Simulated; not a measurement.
Level: r2SCAN, no spin polarisation; 500 eV; 8×8×8 Γ-centred mesh; gaussian occupations (width 0.1722 eV); the program, fixed geometry.

Computed maps in the lattice plane spanned by b (left to right, 4.51 Å, 14 points from zero) and c (bottom to top, 5.79 Å, 18 points from zero), 67° apart, at height 0.220 along a. The fields are smooth PAW ones with compensation charges, not the true ones near nuclei.

Valence density. Digits on a logarithmic scale: 0 up to 0.03 e/Å³, each further digit a factor of 1.6, 9 from 1.3 e/Å³ up:
```
44544335776533
33333346999853
22222237999985
32221126999996
42111124799997
42222222489997
32222222246775
33333333333444
43344444334444
54444554444555
76555555555678
99655555556899
99965555556899
99985544456899
99996544445799
99996533334579
99986433233457
67765433443345
```

ELF. Ten even steps from '0' (0.03) to '9' (0.86):
```
33233101676101
12222005999820
01111006999981
00011004998996
00011000899998
00011100189997
00123320004652
01344443100000
23456665432222
33456666543344
33356666643344
54235666643355
66424666643466
87533455543357
87643444443356
66643432234445
45544420001344
33333300000034
```

Q: The cell is CaGeAu. Which atoms lie within 0.2 Å of this plane, and where (fractions of b and c)?

A: Ca at (0.72, 0.78), Au at (0.00, 0.20). The whole cell:
```xyz
6
Lattice="-2.2558 3.6923 3.8418 4.5116 0.0000 0.0000 2.2558 3.6923 -3.8418" Properties=species:S:1:pos:R:3 pbc="T T T"
Ca    2.2558    3.6923    0.7015
Ca    4.5116    3.6923   -2.1506
Ge    2.2558    6.0790   -1.3582
Ge    2.2558    1.3056   -1.3582
Au    0.0000    1.4976    0.0000
Au    0.0000    5.8870    0.0000
```

Origin: a known structure type with other elements, at an estimated volume, so it need not be a known compound. Caveats: wide smearing.

Cost: the run behind this (6 atoms in its input) took 2.8 min of wall time on one thread (processor not recorded). The program was a development build.
